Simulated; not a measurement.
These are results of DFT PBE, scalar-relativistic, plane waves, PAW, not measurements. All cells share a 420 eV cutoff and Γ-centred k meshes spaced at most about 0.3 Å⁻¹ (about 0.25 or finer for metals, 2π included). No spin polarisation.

Temperature and zero-point effects are left out.

Two relaxed structures of H₃WCl₄:

1.

```yaml
crystal:
  lattice:
    - [-5.55958, 5.55958, 1.69577]
    - [5.55958, -5.55958, 1.69577]
    - [5.55958, 5.55958, -1.69577]
  atoms:
    - { symbol: H, position: [0.25000, 0.75000, 0.50000] }
    - { symbol: H, position: [0.75000, 0.25000, 0.50000] }
    - { symbol: H, position: [0.50000, 0.50000, 0.00000] }
    - { symbol: W, position: [0.00000, 0.00000, 0.00000] }
    - { symbol: Cl, position: [0.07726, 0.80974, 0.88700] }
    - { symbol: Cl, position: [0.80974, 0.92274, 0.73248] }
    - { symbol: Cl, position: [0.19026, 0.07726, 0.26752] }
    - { symbol: Cl, position: [0.92274, 0.19026, 0.11300] }
```

2.

```yaml
crystal:
  lattice:
    - [3.92767, 2.26764, 3.33777]
    - [-3.92767, 2.26764, 3.33777]
    - [0.00000, -4.53529, 3.33777]
  atoms:
    - { symbol: H, position: [0.81410, 0.81410, 0.19174] }
    - { symbol: H, position: [0.81410, 0.19174, 0.81410] }
    - { symbol: H, position: [0.19174, 0.81410, 0.81410] }
    - { symbol: W, position: [0.95876, 0.95876, 0.95876] }
    - { symbol: Cl, position: [0.73916, 0.73916, 0.73916] }
    - { symbol: Cl, position: [0.24609, 0.82998, 0.24609] }
    - { symbol: Cl, position: [0.82998, 0.24609, 0.24609] }
    - { symbol: Cl, position: [0.24609, 0.24609, 0.82998] }
```

Question: Which is lower in energy, and by how much?

Answer: Cell 2 is lower, by 99 meV/atom. Cell 1 has space group I4/m (No. 87), 26.2 Å³/atom and no gap on its mesh; cell 2 has space group R3m (No. 160), 22.3 Å³/atom and no gap. Counting Cl or H atoms around W (for each partner element, those within 1.25 times its shortest distance or 1.15 times the sum of covalent radii, where it is the nearest in units of that sum or under 1.3), cell 1 has W 6 and cell 2 has W 7. In cell 1, H on a site of symmetry -4 is surrounded by 2 H at 1.70 Å (long contacts); around W lie 2 H at 1.70 Å and 4 Cl at 2.28 Å; Cl is surrounded by 1 W at 2.28 Å; 1 more site not described. In cell 2, H has 1 W at 1.72 Å and 2 Cl at 2.46 Å; W is surrounded by 3 H at 1.72 Å, 1 Cl at 2.20 Å and 3 Cl at 2.40 Å; around Cl on a site of symmetry 3m lies 1 W at 2.20 Å; 1 more site not described. Both come from invented guesses. The lowest form computed isn't among them: it has space group R3 (No. 146), 25.1 Å³/atom and lies 18 meV/atom below the best shown.

Weakly bound directions are ill-defined at this level, which has no dispersion term (I4/m, R3m), and this can change margins and order among such cells. Spin–orbit coupling, which can matter for W, is left out. In I4/m, R3m an odd number of electrons in the primitive cell allows no gap without spin; a larger cell or a magnetic state could open one. With hydrogen, zero-point motion can shift such differences by 10 meV/atom or more. A magnetic state wasn't ruled out in cells without spin, among them I4/m, R3m. Cells relaxed within their symmetry can be saddle points. Some types were kept out of the candidates beforehand, so the set may lack a known form.
